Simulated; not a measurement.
**4 trial structures of LuSb**

4 cells of LuSb were relaxed with r2SCAN. The cells were built from prototypes, so some may not be known phases; spin polarisation is off.

- CsCl type: space group Pm-3m (No. 221), cubic; conventional cell a = 3.731 Å, 25.97 Å³ an atom. Around Lu lie 8 Sb at 3.23 Å; around Sb lie 8 Lu at 3.23 Å.
- NiAs type: it is hexagonal, P6_3/mmc (No. 194); a = 4.293 Å, c = 7.216 Å in the conventional setting, 28.80 Å³ an atom. Lu has 6 Sb at 3.07 Å; Sb has 6 Lu at 3.07 Å.
- rocksalt: space group Fm-3m (No. 225), cubic; conventional cell a = 6.079 Å, 28.08 Å³ an atom. Lu is surrounded by 6 Sb at 3.04 Å; Sb is surrounded by 6 Lu at 3.04 Å.
- wurtzite (relaxed to P6_3/mmc): space group P6_3/mmc (No. 194), hexagonal; a = 5.159 Å, c = 6.016 Å in the conventional setting, 34.67 Å³ an atom. Around Lu lie 5 Sb at 2.98–3.01 Å; around Sb lie 5 Lu at 2.98–3.01 Å.

Energies are counted from the lowest cell, each relaxed with the functional named (k spacing about 0.3 1/Å); gaps are on the r2SCAN cells (d direct, i indirect).

| structure | space group | volume (Å³/atom) | E, r2SCAN (meV/atom) | E, PBE (meV/atom) | gap, PBE (eV) | gap, r2SCAN (eV) |
| --- | --- | --- | --- | --- | --- | --- |
| CsCl type | Pm-3m | 25.97 | 483 | 358 | none (overlap 0.98) | none (overlap 0.72) |
| NiAs type | P6_3/mmc | 28.80 | 31 | 26 | none (overlap 1.17) | none (overlap 0.92) |
| rocksalt | Fm-3m | 28.08 | 0 | 0 | none (overlap 1.29) | none (overlap 1.02) |
| wurtzite (relaxed to P6_3/mmc) | P6_3/mmc | 34.67 | 234 | 221 | none (overlap 0.75) | none (overlap 0.53) |

Among these cells the lowest with r2SCAN is rocksalt, 31 meV an atom below the next, NiAs type. Other structures, not computed here, could lie lower. PBE agrees on the lowest cell.

No spin-orbit coupling is included; it can move band edges with weight on the heavy atoms by tenths of an eV.

Overlapping bands make a metal at that level, for which these meshes are coarse; small forces, stresses and energy differences are uncertain.

Wall times with 2 to 4 atoms in the input: PBE band structure (4 runs), 3.7 to 35 s each; r2SCAN single point (4 runs), 7.5 to 56 s each; r2SCAN relaxation (4 runs), 13 to 62 s each; PBE relaxation (4 runs), 13 s to 1.9 min each. They ran on 2 threads of Arm Neoverse N1 or Intel Xeon at 2.5 GHz (Skylake/Cascade Lake), where recorded. This isn't a like-for-like benchmark. Some hosts were shared with other jobs. The program was a development build.
